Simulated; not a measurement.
# RbCl (rocksalt): gap against strain (isotropic on every length)

RbCl in the rocksalt structure, relaxed with r2SCAN in a plane-wave code, then strained (isotropic on every length; changes of length per length, axes as in the cell below) with the atoms relaxed again within the symmetry that is left. It is cubic, Fm-3m (No. 225); conventional cell a = 6.612 Å, 36.13 Å³ an atom. Around Rb lie 6 Cl at 3.31 Å; around Cl lie 6 Rb at 3.31 Å. Calculated for a static, non-magnetic cell.

```yaml
crystal:
  lattice:
    - [0.00000, 3.30581, 3.30581]
    - [3.30581, 0.00000, 3.30581]
    - [3.30581, 3.30581, 0.00000]
  atoms:
    - { symbol: Rb, position: [0.00000, 0.00000, 0.00000] }
    - { symbol: Cl, position: [0.50000, 0.50000, 0.50000] }
```

Gaps are the least over each mesh (PBE 6×6×6, r2SCAN 6×6×6, HSE06 4×4×4 when unstrained) and the special points, which keep their unstrained names; stress is the change from the unstrained cell, compression positive.

```tsv
strain (%)	gap, PBE (eV)	gap, r2SCAN (eV)	gap, HSE06 (eV)	edges, HSE06	mean stress, r2SCAN (GPa)	energy rise, r2SCAN (meV/atom)
0.0	4.957	5.556	6.250	Γ	0.00	0.0
+2.42	4.737	5.337	6.014	Γ	-1.01	8.7
+2.5	4.731	5.330	6.007	Γ	-1.03	9.2
```

**Question.** Estimate the row for a strain of +5.77 %.

**Answer.**
```tsv
strain (%)	gap, PBE (eV)	gap, r2SCAN (eV)	gap, HSE06 (eV)	edges, HSE06	mean stress, r2SCAN (GPa)	energy rise, r2SCAN (meV/atom)
+5.77	4.466	5.071	5.723	Γ	-1.85	44.4
```

The meshes of the hybrids are coarse, so their gaps aren't converged to the digits shown.

Wall times with 2 atoms in the input: PBE single point (4 runs), 0.7 to 2 s each; r2SCAN single point (4 runs), 1.6 to 4.5 s each; HSE06 single point (4 runs), 14 to 50 s each. They ran on 2 to 4 threads of AMD EPYC 7R13 (Zen 3), where recorded. Launch command of the longest: `dft run input.yaml --threads 4 --pin off --max-ram 3686MiB --backend cpu --events-out ev --progress --plain --runs-dir out`. This isn't a like-for-like benchmark. Some hosts were shared with other jobs. The program was a development build.
